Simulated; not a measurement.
All numbers below come from DFT PBE, scalar-relativistic, plane waves, PAW. All cells share a 420 eV cutoff and Γ-centred k meshes spaced at most about 0.3 Å⁻¹ (about 0.25 or finer for metals, 2π included). No spin polarisation.

These are static total energies at zero pressure.

Two relaxed structures of Si3Sn:

A. Space group P-6m2 (No. 187), hexagonal, a = 3.569 Å, c = 7.139 Å. Around Si on a site of symmetry -6m2 lie 6 Si at 2.49 Å, 6 Si at 3.57 Å and 2 Sn at 3.57 Å; around Si on a site of symmetry 3m lie 3 Si at 2.49 Å, 1 Si at 2.79 Å and 3 Sn at 3.00 Å; Sn is surrounded by 6 Si at 3.00 Å, 6 Sn at 3.57 Å and 2 Si at 3.57 Å.

B. Space group P4/nmm (No. 129), tetragonal, a = 5.024 Å, c = 6.569 Å. Around Si on a site of symmetry 2mm lie 1 Si at 2.35 Å, 2 Si at 2.56 Å and 2 Sn at 2.72 Å; Si on a site of symmetry 4mm is surrounded by 4 Si at 2.56 Å and 1 Sn at 2.66 Å; around Sn lie 5 Si at 2.66–2.72 Å.

**Question.** Which is lower in energy, and by how much?

**Answer.** B is lower, by 18 meV/atom. A has space group P-6m2 (No. 187), 19.7 Å³/atom and no gap on its mesh; B has space group P4/nmm (No. 129), 20.7 Å³/atom and no gap. Counting Si atoms around Sn (those within 1.25 times the shortest such distance or 1.15 times the sum of covalent radii, 1.27 where that leaves under three; a plus sign parts nearer from farther groups; the shortest distance is added where it exceeds 1.18 times the sum of covalent radii), A has Sn 6+2 from 3.0 Å and B has Sn 5. The lower one is the more open, so pressure narrows the difference. Even the lower one lies +0.35 eV/atom against the reference forms of the elements (uncorrected), so neither is stable at this level. Origin: A, invented; B, invented, then shaken at random and relaxed again. The lowest form computed isn't among them: it has Si and Sn ordered on diamond sites, space group P-4m2 (No. 115), 23.9 Å³/atom and lies 226 meV/atom below the best shown.

For metals, differences of a few meV/atom aren't resolved. Cells relaxed within their symmetry can be saddle points. Some types were kept out of the candidates beforehand, so the set may lack a known form.
